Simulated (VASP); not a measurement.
**RbCdF3 in VASP: one cell, several levels of theory**

What does VASP give for RbCdF3 (cubic perovskite), under -5.0 % equal strain in all directions, the cell held fixed? Runs: PBE, r2SCAN. The results are then set beside those of the unnamed code for the same cell. This is a trial cell built on a prototype, not taken from a measured structure, and it needn't be the compound's ground state.

Program: VASP 6.6.1. PAW datasets, plane waves. The structure was generated, not taken from experiment, and needn't be the ground state; spin polarisation is off.

### Step 1. The cell

The cell comes from an earlier relaxation with r2SCAN in another program.

The symmetry is Pm-3m (No. 221, cubic); a = 4.194 Å in the conventional setting, 14.75 Å³ an atom. Around Rb lie 12 F at 2.97 Å; around Cd lie 6 F at 2.10 Å; around F lie 2 Cd at 2.10 Å and 4 Rb at 2.97 Å.

As a file:

Space group Pm-3m (No. 221). a = 4.194 Å, b = 4.194 Å, c = 4.194 Å, α = 90.00°, β = 90.00°, γ = 90.00°
| atom | site | symmetry | x | y | z |
| --- | --- | --- | --- | --- | --- |
| Rb | 1a | m-3m | 0.0000 | 0.0000 | 0.0000 |
| Cd | 1b | m-3m | 0.5000 | 0.5000 | 0.5000 |
| F | 3c | 4/mm.m | 0.5000 | 0.5000 | 0.0000 |

### Step 2. Single point with PBE

INCAR reads:

```
ENCUT = 520.000000
SIGMA = 0.020000
EDIFF = 1.00e-07
GGA = PE
PREC = Accurate
IBRION = -1
ISIF = 2
ISMEAR = -1
NBANDS = 29
NELM = 120
NSW = 0
LASPH = .TRUE.
LCHARG = .TRUE.
LELF = .TRUE.
LWAVE = .FALSE.
LREAL = .FALSE.
```

KPOINTS reads:

```
KPOINTS created by Atomic Simulation Environment
0
Gamma
6 6 6
0 0 0
```

KPOINTS_OPT reads:

```
special points
5
Reciprocal
0.0000000000 0.0000000000 0.0000000000 1
0.0000000000 0.5000000000 0.0000000000 1
0.5000000000 0.5000000000 0.0000000000 1
0.5000000000 0.5000000000 0.5000000000 1
0.4479170000 -0.5000000000 -0.5000000000 1
```

POSCAR reads:

```
Rb Cd F
 1.0000000000000000
     4.1938613730999998    0.0000000000000000    0.0000000000000000
     0.0000000000000000    4.1938613730999998    0.0000000000000000
     0.0000000000000000    0.0000000000000000    4.1938613730999998
 Rb  Cd  F
   1   1   3
Cartesian
  0.0000000000000000  0.0000000000000000  0.0000000000000000
  2.0969306865499999  2.0969306865499999  2.0969306865499999
  2.0969306865499999  2.0969306865499999  0.0000000000000000
  2.0969306865499999  0.0000000000000000  2.0969306865499999
  0.0000000000000000  2.0969306865499999  2.0969306865499999
```

The run uses the recommended PBE PAW datasets (42 valence electrons a neutral cell).

Run with:

```
> mpirun -np 1 vasp_std
```

Printed to the terminal (iteration lines stand in OSZICAR):

```text
POSCAR found type information on POSCAR RbCdF
 POSCAR found :  3 types and       5 ions
 LDA part: xc-table for (Slater+PW92), standard interpolation
 POSCAR, INCAR and KPOINTS ok, starting setup
 FFT: planning ... GRIDC
 FFT: planning ... GRID_SOFT
 FFT: planning ... GRID
 WAVECAR not read
 entering main loop
 Start KPOINTS_OPT (optional k-point list driver)
k-point batch [1-5\5]
```

OSZICAR:

```text
N       E                     dE             d eps       ncg     rms          rms(c)
DAV:   1     0.318941343462E+03    0.31894E+03   -0.23637E+04  1160   0.144E+03
DAV:   2    -0.409171523466E+01   -0.32303E+03   -0.31432E+03  1310   0.358E+02
DAV:   3    -0.206048864849E+02   -0.16513E+02   -0.16446E+02  1403   0.864E+01
DAV:   4    -0.209226079090E+02   -0.31772E+00   -0.31735E+00  1674   0.100E+01
DAV:   5    -0.209247784882E+02   -0.21706E-02   -0.21705E-02  1374   0.715E-01    0.172E+01
DAV:   6    -0.183725177475E+02    0.25523E+01   -0.78471E+00  1524   0.339E+01    0.126E+01
DAV:   7    -0.184270684836E+02   -0.54551E-01   -0.12062E+00  1248   0.814E+00    0.752E+00
DAV:   8    -0.184264431087E+02    0.62537E-03   -0.21569E-01  1245   0.379E+00    0.861E-01
DAV:   9    -0.184117913759E+02    0.14652E-01   -0.61975E-02  1397   0.252E+00    0.136E-01
DAV:  10    -0.184127770058E+02   -0.98563E-03   -0.48866E-03  1215   0.546E-01    0.116E-01
DAV:  11    -0.184128718967E+02   -0.94891E-04   -0.16911E-04  1459   0.917E-02    0.220E-02
DAV:  12    -0.184128791471E+02   -0.72504E-05   -0.12720E-05  1430   0.360E-02    0.253E-02
DAV:  13    -0.184128825391E+02   -0.33920E-05   -0.56345E-06  1264   0.192E-02    0.882E-03
DAV:  14    -0.184128824813E+02    0.57850E-07   -0.58369E-07  1408   0.943E-03
   1 F= -.18412882E+02 E0= -.18412882E+02  d E =-.283468E-10
       N       E                     dE             ncg
DAV:   1     0.107699494885E+04   -0.56719E+04      290
DAV:   2    -0.498030715122E+03   -0.15750E+04      344
DAV:   3    -0.587820392736E+03   -0.89790E+02      356
DAV:   4    -0.589907278910E+03   -0.20869E+01      432
DAV:   5    -0.589920820296E+03   -0.13541E-01      315
DAV:   6    -0.589921052769E+03   -0.23247E-03      434
DAV:   7    -0.589921053743E+03   -0.97361E-06      314
DAV:   8    -0.589921053764E+03   -0.20482E-07      266
```

The lines after F= are the extra pass for the points of KPOINTS_OPT, at fixed density; their E is not a total energy.

Parts of OUTCAR:

```text
k-points           NKPTS =     20   k-points in BZ     NKDIM =     20   number of bands    NBANDS=     29

   NELECT =      42.0000    total number of electrons

   dimension x,y,z NGX =    32 NGY =   32 NGZ =   32
   dimension x,y,z NGXF=    64 NGYF=   64 NGZF=   64

  energy-cutoff  :      520.00
  volume of cell :       73.76
      direct lattice vectors                 reciprocal lattice vectors
     4.193861373  0.000000000  0.000000000     0.238443742  0.000000000  0.000000000
     0.000000000  4.193861373  0.000000000     0.000000000  0.238443742  0.000000000
     0.000000000  0.000000000  4.193861373     0.000000000  0.000000000  0.238443742

 k-points in reciprocal lattice and weights: KPOINTS created by Atomic Simulation Env
   0.00000000  0.00000000  0.00000000       0.005
   0.16666667  0.00000000  0.00000000       0.028
   0.33333333  0.00000000  0.00000000       0.028
   0.50000000  0.00000000  0.00000000       0.014
   0.16666667  0.16666667  0.00000000       0.056
   0.33333333  0.16666667  0.00000000       0.111
   0.50000000  0.16666667  0.00000000       0.056
   0.33333333  0.33333333  0.00000000       0.056
[... 12 more k-points ...]

 E-fermi :   0.7053

 k-point     1 :       0.0000    0.0000    0.0000
  band No.  band energies     occupation
      1     -24.3070      2.00000
      2     -21.8053      2.00000
      3     -21.4808      2.00000
      4     -21.4808      2.00000
      5      -8.4224      2.00000
      6      -8.4224      2.00000
      7      -8.4224      2.00000
      8      -5.1874      2.00000
      9      -5.1874      2.00000
     10      -5.1874      2.00000
     11      -4.5104      2.00000
     12      -4.5104      2.00000
     13      -4.1701      2.00000
     14      -4.1701      2.00000
     15      -4.1701      2.00000
     16      -2.5407      2.00000
     17      -2.5407      2.00000
     18      -2.5407      2.00000
     19      -2.2811      2.00000
     20      -2.2811      2.00000
     21      -2.2811      2.00000
     22       3.5806      0.00000
     23       7.6580      0.00000
     24       7.6580      0.00000
     25       9.7830      0.00000
     26      10.6208      0.00000
     27      10.6208      0.00000
     28      10.6208      0.00000
     29      13.4395      0.00000

 k-point     2 :       0.1667    0.0000    0.0000
  band No.  band energies     occupation
      1     -24.2914      2.00000
      2     -21.7924      2.00000
      3     -21.4812      2.00000
      4     -21.4802      2.00000
      5      -8.4279      2.00000
      6      -8.4024      2.00000
      7      -8.4024      2.00000
      8      -5.6614      2.00000
      9      -5.2774      2.00000
     10      -5.2774      2.00000
     11      -5.1857      2.00000
     12      -4.5100      2.00000
     13      -4.1574      2.00000
     14      -4.1574      2.00000
     15      -3.2703      2.00000
     16      -2.5926      2.00000
     17      -2.5054      2.00000
     18      -2.5054      2.00000
     19      -2.2561      2.00000
     20      -2.2561      2.00000
     21      -2.2553      2.00000
     22       4.1127      0.00000
     23       7.8894      0.00000
     24       7.9628      0.00000
     25       9.8686      0.00000
     26      10.5264      0.00000
     27      10.5264      0.00000
     28      10.6713      0.00000
     29      13.5234      0.00000

 k-point     3 :       0.3333    0.0000    0.0000
  band No.  band energies     occupation
      1     -24.2594      2.00000
      2     -21.7788      2.00000
      3     -21.4778      2.00000
      4     -21.4679      2.00000
      5      -8.4388      2.00000
      6      -8.3618      2.00000
      7      -8.3618      2.00000
      8      -6.6529      2.00000
      9      -5.4280      2.00000
     10      -5.4280      2.00000
     11      -5.1822      2.00000
     12      -4.5092      2.00000
     13      -4.1620      2.00000
     14      -4.1620      2.00000
     15      -3.1201      2.00000
     16      -2.6931      2.00000
     17      -2.5116      2.00000
     18      -2.5116      2.00000
     19      -2.1265      2.00000
     20      -2.1265      2.00000
     21      -1.8493      2.00000
     22       5.4218      0.00000
     23       8.0978      0.00000
     24       8.3870      0.00000
     25      10.3677      0.00000
     26      10.3677      0.00000
     27      10.5828      0.00000
     28      10.7798      0.00000
     29      13.7117      0.00000

 k-point     4 :       0.5000    0.0000    0.0000
  band No.  band energies     occupation
      1     -24.2431      2.00000
      2     -21.7787      2.00000
      3     -21.4763      2.00000
      4     -21.4543      2.00000
      5      -8.4446      2.00000
      6      -8.3411      2.00000
      7      -8.3411      2.00000
      8      -7.0196      2.00000
      9      -5.4928      2.00000
     10      -5.4928      2.00000
     11      -5.1804      2.00000
     12      -4.5088      2.00000
     13      -4.1749      2.00000
     14      -4.1749      2.00000
     15      -3.1943      2.00000
     16      -2.7420      2.00000
     17      -2.5309      2.00000
     18      -2.5309      2.00000
     19      -2.0445      2.00000
     20      -2.0445      2.00000
     21      -1.6200      2.00000
     22       6.6022      0.00000
     23       7.4197      0.00000
     24       8.6585      0.00000
     25      10.2982      0.00000
     26      10.2982      0.00000
     27      10.8385      0.00000
     28      12.3412      0.00000
     29      12.4861      0.00000

[... the tables of k-points 5 to 20 left out ...]

  Total        9.0734935      9.0734935      9.0734935     -0.0000000     -0.0000000      0.0000000
  in kB      197.0801580    197.0801580    197.0801580     -0.0000000     -0.0000000      0.0000000
  external PRESSURE =     197.0801580 kB  Pullay stress =       0.0000000 kB

 POSITION                                       TOTAL-FORCE (eV/Angst)
 -----------------------------------------------------------------------------------
      0.00000      0.00000      0.00000         0.000000      0.000000      0.000000
      2.09693      2.09693      2.09693         0.000000      0.000000      0.000000
      2.09693      2.09693      0.00000         0.000000      0.000000      0.000000
      2.09693      0.00000      2.09693         0.000000      0.000000      0.000000
      0.00000      2.09693      2.09693         0.000000      0.000000      0.000000
 -----------------------------------------------------------------------------------
    total drift:                                0.000000     -0.000000     -0.000000

  FREE ENERGIE OF THE ION-ELECTRON SYSTEM (eV)
  ---------------------------------------------------
  free  energy   TOTEN  =       -18.4128824813 eV

  energy  without entropy=      -18.4128824812  energy(sigma->0) =      -18.41288248
```

Hardware: 1 MPI rank of Intel Xeon Platinum 8488C, shared host.

The levels at the points of KPOINTS_OPT are read from vasprun.xml.

Levels at the named points, in eV from the top of band v (v: the last filled band by count, c: the next):

```
point    v−1      v     c   c+1
    Γ  -2.55  -2.55  3.31  7.38
    X  -2.32  -1.89  6.33  7.15
    M  -2.31   0.00  7.16  8.96
    R   0.00   0.00  7.26  7.26
```

The PBE gap is 3.31 eV and indirect (R to Γ), with 5.86 eV as the least direct one. Pressure: 19.71 GPa; the forces vanish within 0.01 eV/Å.

Density in a lattice plane of the grid's cell (edges 4.19 and 4.19 Å, at 0.500 of the third edge), which holds Cd and F.

Ten even steps from '0' (0.01 e/Å³) to '9' (14.00 e/Å³):
```
000000000146764100000000
000000000123332100000000
000000000001110000000000
000000000000000000000000
000000000000000000000000
000000000000000000000000
110000000011211000000001
432100000123432100000123
864100001245654210000146
985210001346764310001258
864100001245654210000146
432100000123432100000123
110000000011211000000001
000000000000000000000000
000000000000000000000000
000000000000000000000000
000000000001110000000000
000000000123332100000000
000000000146764100000000
000000000258985200000000
```
Columns run along the first of these edges and rows up along the second, over one cell in 24 and 20 even steps from the bottom left corner. Atoms in the plane (fractional): Cd at (0.50, 0.50), F at (0.50, 0.00), F at (0.00, 0.50).

ELF in the same plane.

Values, 12 rows by 12 columns:
```
0.01 0.01 0.04 0.35 0.73 0.80 0.72 0.80 0.73 0.35 0.04 0.01
0.08 0.04 0.02 0.10 0.35 0.56 0.63 0.56 0.35 0.10 0.02 0.04
0.47 0.35 0.10 0.05 0.09 0.14 0.15 0.14 0.09 0.05 0.10 0.35
0.80 0.73 0.35 0.09 0.20 0.22 0.18 0.22 0.20 0.09 0.35 0.73
0.75 0.80 0.56 0.14 0.22 0.04 0.00 0.04 0.22 0.14 0.56 0.80
0.48 0.72 0.63 0.15 0.18 0.00 0.02 0.00 0.18 0.15 0.63 0.72
0.75 0.80 0.56 0.14 0.22 0.04 0.00 0.04 0.22 0.14 0.56 0.80
0.80 0.73 0.35 0.09 0.20 0.22 0.18 0.22 0.20 0.09 0.35 0.73
0.47 0.35 0.10 0.05 0.09 0.14 0.15 0.14 0.09 0.05 0.10 0.35
0.08 0.04 0.02 0.10 0.35 0.56 0.63 0.56 0.35 0.10 0.02 0.04
0.01 0.01 0.04 0.35 0.73 0.80 0.72 0.80 0.73 0.35 0.04 0.01
0.01 0.01 0.08 0.47 0.80 0.75 0.48 0.75 0.80 0.47 0.08 0.01
```
Columns run along the first of these edges and rows up along the second, over one cell in 12 and 12 even steps from the bottom left corner. Atoms in the plane (fractional): Cd at (0.50, 0.50), F at (0.50, 0.00), F at (0.00, 0.50).

Both are smooth fields of the valence electrons: close to the nuclei they are not physical.

The highest ELF values outside the cores: 0.83 in the shell around F, 0.6 Å from F.

[end of part 1 of 2]

Wall times with 5 atoms in the input: PBE single point, 32 s; r2SCAN single point, 85 s. They ran on one MPI rank of Intel Xeon Platinum 8488C. The times give a sense of scale, and aren't a controlled comparison. The machines were shared with other jobs.
